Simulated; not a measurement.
# VO: relaxation

Run with:

```bash
dft run input.yaml --threads 2 --pin off --max-ram 4096MiB --backend cpu --events-out ev --progress --plain --runs-dir out
```

input.yaml:

```yaml
crystal:
  lattice:
    - [4.32030504, 2.16015252, 2.16015252]
    - [2.16015252, 4.32030504, 2.16015252]
    - [2.16015252, 2.16015252, 4.32030504]
  atoms:
    - { symbol: V, position: [0.0, 0.0, 0.0], spin: 3.0 }
    - { symbol: V, position: [0.5, 0.5, 0.5], spin: 3.0 }
    - { symbol: O, position: [0.25, 0.25, 0.25] }
    - { symbol: O, position: [0.75, 0.75, 0.75] }
  symmetry: { detect: false, time_reversal: true }
kpoints:
  mp_grid: { grid: [7, 7, 7], shift: [0, 0, 0] }
magnetization:
  spin_polarized: true
scf:
  occupations: { method: fermi_dirac }
  lower_state_search: "off"
hamiltonian:
  pseudopotentials: { kind: paw }
  xc: r2scan
basis:
  ecutwfc: 500
  fft_grid_basis: typed
relax:
  max_steps: 60
output:
  forces: true
  stress: true
  eigenvalues: true
  bader: true
  populations: true
  elf: true
  write_potential: true
  volumetric_format: npy
  dos:
    e_range: [-12, 8]
    de: 0.05
    projected: { site_lists: { O: [O], V: [V] } }
checkpoint:
  read: saved_state
```

Origin of the cell: a known structure type with other elements, at an estimated volume, so it need not be a known compound.

The smearing width isn't typed, so it takes its default of 0.1 eV.

The saved state is a converged single point of the same cell, with its larger moments on V1 down, V2 up.

The program first moved the atoms by about 0.01 Å at random, to leave a saddle point that the symmetry would hold.

Steps:

| step | ΔF (meV/atom) | max force component (eV/Å) | SCF iterations | step was |
| --- | --- | --- | --- | --- |
| 1 | 0.0 | 0.142 | 8 | accepted |
| 2 | -0.2 | 0.093 | 5 | accepted |
| 3 | -0.4 | 0.011 | 8 | accepted |
| 4 | -0.4 | 0.004 | 5 | accepted |

The starting structure.

Space group Fm-3m (No. 225); the run's cell has a = 5.291 Å, b = 5.291 Å, c = 5.291 Å, α = 33.56°, β = 33.56°, γ = 33.56°. Shortest distances: O–V 2.16 Å, O–O 3.05 Å, V–V 3.05 Å.

After:

Space group Fm-3m (No. 225); the run's cell has a = 5.291 Å, b = 5.291 Å, c = 5.291 Å, α = 33.56°, β = 33.56°, γ = 33.56°. Shortest distances: O–V 2.16 Å, V–V 3.05 Å, O–O 3.05 Å.

```yaml
crystal:
  lattice:
    - [4.32031, 2.16015, 2.16015]
    - [2.16015, 4.32031, 2.16015]
    - [2.16015, 2.16015, 4.32031]
  atoms:
    - { symbol: V, position: [0.99925, 0.00076, 0.00074] }
    - { symbol: V, position: [0.49925, 0.50077, 0.50069] }
    - { symbol: O, position: [0.24913, 0.25089, 0.25080] }
    - { symbol: O, position: [0.74910, 0.75092, 0.75079] }
```

```yaml
Free_energy_lowered_by: 0.4 meV/atom
Final_pressure: -0.94 GPa
Relaxation_steps_listed: 4
Site_moments_at_the_end_small_spheres_which_read_low: V1 -2.2, V2 +2.2 μB
Total_moment: 0.00 μB
```

Caveats: a starting moment was lost; the SCF threshold is looser than advised for a stress; the displaced walk ended near the symmetry of the start; the program displaced the start to leave a saddle point.

Time: 5.8 min on 2 threads of Arm Neoverse V1, on a shared host, peak memory 1.1 GiB, from a saved density.
